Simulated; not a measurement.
Relaxed sheet of WSO (a trial structure of the 1T type), cell area A = 7.952 Å²:

```yaml
crystal:
  lattice:
    - [3.03018, 0.00000, 0.00000]
    - [-1.51509, 2.62421, 0.00000]
    - [0.00000, 0.00000, 32.00000]
  periodic: [true, true, false]
  atoms:
    - { symbol: W, position: [0.00000, 0.00000, 0.50547] }
    - { symbol: O, position: [0.33333, 0.66667, 0.54060] }
    - { symbol: S, position: [0.66667, 0.33333, 0.45394] }
```

Level of theory: DFT PBE+D3(BJ), scalar-relativistic, plane waves, PAW. Plane waves to 420 eV, a k mesh through Γ of 18×18×1 on the computed 3-atom cell and Gaussian smearing (0.10 eV); no spin polarisation. No periodic images along c.

Under biaxial strain, atoms relaxed, stress positive in compression; ΔE is the free energy at this smearing, of which the stress is the derivative:

```
strain (%)  σxx (N/m)  σyy (N/m)  ΔE (meV/cell) thickness (Å)
        -2      2.567      2.567          24.59          2.850
        +2     -2.316     -2.316          23.17          2.699
```

**Question.** Which in-plane elastic constants follow from the stresses?

**Answer.** With εxx = εyy = ε the tension along x is (C11 + C12)ε. The central difference gives C11 + C12 = (2.567 − (-2.316))/0.04 = 122.1 N/m and C22 + C12 = 122.1 N/m. The layer modulus for a change of area, (C11 + C22 + 2C12)/4, is 61.0 N/m.

**Question.** Do the energies agree?

**Answer.** The second difference [ΔE(−ε) + ΔE(+ε)]/(A·ε²) = (24.59 + 23.17) meV/(7.952 Å² × 0.0004) × 16.02 N/m per eV/Å² = 240.5 N/m should equal C11 + C22 + 2C12 = 244.2 N/m; they differ by 1.5 %, so the two routes agree. The stress in compression and in tension differ in size because of the third-order constants.

**Question.** The unstrained thickness between the outer atoms is 2.773 Å. How does it respond?

**Answer.** d ln t/dε = (2.699 − 2.850)/(2.773 × 0.04) = -1.36: the sheet thins as it is stretched, as its bonds turn towards the plane.

Spin polarisation was left out, and a magnetic state may lie lower.

Wall time of the runs with 3 atoms in the input, where recorded: PBE+D3(BJ) relaxation (5 runs), 74 s to 2.5 min each; PBE+D3(BJ) cell relaxation, 1.9 min. They ran on one thread (processor not recorded). Launch command: `dft run input.yaml --threads 1 --pin off --max-ram 3072MiB --backend cpu --events-out ev --progress --plain --runs-dir out`. The times give a sense of scale, and aren't a controlled comparison. The program was a development build.
